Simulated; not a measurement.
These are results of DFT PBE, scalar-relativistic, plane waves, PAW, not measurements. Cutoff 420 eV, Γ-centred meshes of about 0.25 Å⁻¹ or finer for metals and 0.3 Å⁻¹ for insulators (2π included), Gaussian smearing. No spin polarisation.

Temperature and zero-point effects are left out.

Two forms of InSbO2 were relaxed alike.

A.

```yaml
crystal:
  lattice:
    - [3.80881, 0.00000, 0.00000]
    - [0.00000, 3.80881, 0.00000]
    - [0.00000, 0.00000, 5.04622]
  atoms:
    - { symbol: In, position: [0.00000, 0.00000, 0.27791] }
    - { symbol: Sb, position: [0.50000, 0.50000, 0.79744] }
    - { symbol: O, position: [0.00000, 0.50000, 0.99733] }
    - { symbol: O, position: [0.50000, 0.00000, 0.99733] }
```

B.

```yaml
crystal:
  lattice:
    - [3.84752, 0.00000, 0.00000]
    - [0.00000, 3.84752, 0.00000]
    - [0.00000, 0.00000, 9.90159]
  atoms:
    - { symbol: In, position: [0.00000, 0.50000, 0.90472] }
    - { symbol: In, position: [0.50000, 0.00000, 0.09528] }
    - { symbol: Sb, position: [0.50000, 0.00000, 0.66032] }
    - { symbol: Sb, position: [0.00000, 0.50000, 0.33968] }
    - { symbol: O, position: [0.50000, 0.50000, 0.75113] }
    - { symbol: O, position: [0.00000, 0.00000, 0.75113] }
    - { symbol: O, position: [0.00000, 0.00000, 0.24887] }
    - { symbol: O, position: [0.50000, 0.50000, 0.24887] }
```

**Question.** Which would you expect to be lower, and how large is the difference?

**Answer.** A is lower, by 26 meV/atom. A has space group P4mm (No. 99), 18.3 Å³/atom and a gap of 0.51 eV on its mesh; B has space group P4/nmm (No. 129), 18.3 Å³/atom and no gap. In A, In has 4 O at 2.37 Å; Sb is surrounded by 4 O at 2.16 Å; around O lie 2 Sb at 2.16 Å, 2 In at 2.37 Å and 4 O at 2.69 Å. In B, In is surrounded by 4 O at 2.45 Å; Sb is surrounded by 4 O at 2.12 Å; O has 2 Sb at 2.12 Å, 2 In at 2.45 Å and 4 O at 2.72 Å. Both come from trial cells of a structure search, whose lowest cell (Cmcm, 16.5 Å³/atom) lies 103 meV/atom below the lower of the two.

Weakly bound directions are ill-defined at this level, which has no dispersion term (P4mm, P4/nmm), and this can change margins and order among such cells. Spin–orbit coupling, which can matter for Sb, is left out. Kohn–Sham gaps at this level usually fall short of measured ones. The missing spin–orbit coupling can work the other way here. The zero gap of P4/nmm may come from the functional, which often closes small gaps, or the cell may be a true semimetal. Cells relaxed within their symmetry can be saddle points. Some structure types and database cells were kept out of the candidates from the start, so a known form may be missing.

Run times: 3 of the runs behind this (PBE cell relaxation; inputs of 4 to 24 atoms) took 39 s to 4.8 min of wall time each, on 1 to 4 threads of AMD EPYC 9R45 (Zen 5). Launch command of the longest: `dft run input.yaml --threads 4 --pin off --max-ram 10240MiB --backend cpu --events-out ev --progress --plain --runs-dir out`. The hosts were shared, so the times are rough. The program was a development build.
